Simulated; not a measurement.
Below is a relaxed structure of Ga2As3. The cell was found from a structure generator's guess, not taken from experiment.

Method: DFT PBE, scalar-relativistic, plane waves, PAW. Cutoff 420 eV, Γ-centred mesh, Gaussian smearing, no spin polarisation.

```
CELL_PARAMETERS angstrom
1.92639 1.11220 8.07730
-1.92639 1.11220 8.07730
0.00000 -2.22441 8.07730
ATOMIC_POSITIONS crystal
Ga 0.39230 0.39230 0.39230
Ga 0.60770 0.60770 0.60770
As 0.80521 0.80521 0.80521
As 0.19479 0.19479 0.19479
As 0.00000 0.00000 0.00000
```

Energies over the elements count from the elements' standard structures at the same level, with no fitted energy shifts.

Problem. Find its symmetry and describe it.

Solution. R-3m (No. 166), the tetradymite type. Conventional cell: a = 3.853 Å, c = 24.232 Å. Around Ga lie 3 As at 2.64 Å and 3 As at 2.94 Å; around As on a site of symmetry 3m lie 3 As at 2.61 Å and 3 Ga at 2.94 Å; As on a site of symmetry -3m is surrounded by 6 Ga at 2.64 Å.

Problem. What is its formation energy per atom?

Solution. −0.03 eV/atom. The formation energy is too near zero to say whether this cell lies below the elements.

Problem. Is it a metal?

Solution. Yes, bands cross the Fermi level on the 12×12×12 mesh.

Problem. From what recipe could a structure generator have reached it?

Solution. One such recipe: species swapped into a database cell of Sb2Te3 (R-3m, No. 166). Other recipes can lead to the same cell.

The last run used a 12×12×12 mesh for its 5-atom cell and Gaussian smearing of 0.10 eV. The k mesh leaves some 4 meV/atom of noise in the energy of each metallic cell. An odd number of electrons in the primitive cell allows no gap without spin; a larger cell or a magnetic state could open one. The cell is a metal run without spin; a magnetic state may lie lower. The reference form of As is held partly by dispersion forces, which this level lacks. Symmetry constrained the relaxation, so the result can be a saddle point. Another cell of the same search, in P3m1, lies 199 meV/atom lower, so this cell isn't the stable form at this level.

Timing: 3 of the runs behind this (PBE cell relaxation; inputs of 5 to 10 atoms) took 27 s to 5.2 min of wall time each, on one thread of Intel Xeon 6975P-C (Granite Rapids). Launch command: `dft run input.yaml --threads 1 --pin off --max-ram 2560MiB --backend cpu --events-out ev --progress --plain --runs-dir out`. The hosts were shared with other jobs. The program was a development build.
